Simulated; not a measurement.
Level of theory: DFT PBE, scalar-relativistic, plane waves, PAW. Settings: cutoff 420 eV, Γ-centred meshes spaced at most about 0.3 Å⁻¹, and about 0.25 Å⁻¹ or finer for metals (2π included), Gaussian smearing. No spin polarisation.

Temperature and zero-point effects are left out.

Two forms of TeAs3F were relaxed alike.

1. Space group Pm-3m (No. 221), cubic, a = 5.338 Å. Te is surrounded by 6 As at 2.67 Å; around As lie 2 Te at 2.67 Å, 4 F at 3.77 Å and 8 As at 3.77 Å; around F lie 12 As at 3.77 Å (long against the sum of covalent radii).

2. Space group Pm-3m (No. 221), cubic, a = 4.689 Å. Around Te lie 12 As at 3.32 Å; As is surrounded by 2 F at 2.34 Å, 4 Te at 3.32 Å and 8 As at 3.32 Å; F has 6 As at 2.34 Å.

Question: Which placement of the atoms is lower in energy, and by how much?

Answer: Cell 2 is lower, by 0.55 eV/atom. The two share one framework of sites and differ in which element sits where. Cell 1 has space group Pm-3m (No. 221), 30.4 Å³/atom and no gap on its mesh; cell 2 has the antiperovskite type, space group Pm-3m (No. 221), 20.6 Å³/atom and no gap. Counting As or Te atoms around F (for each partner element, those within 1.25 times its shortest distance or 1.15 times the sum of covalent radii, where it is the nearest in units of that sum or under 1.3; the shortest distance is added where it exceeds 1.18 times the sum of covalent radii), cell 1 has F 12 from 3.8 Å and cell 2 has F 6 from 2.3 Å. The denser one is the lower, and pressure would at first widen the difference. Even the lower one lies +0.36 eV/atom against the reference forms of the elements (uncorrected), so neither is stable at this level. Both come from invented guesses. The lowest form computed isn't among them: it has space group P4mm (No. 99), 27.9 Å³/atom and lies 0.43 eV/atom below the best shown.

Spin–orbit coupling, which can matter for Te, is left out.
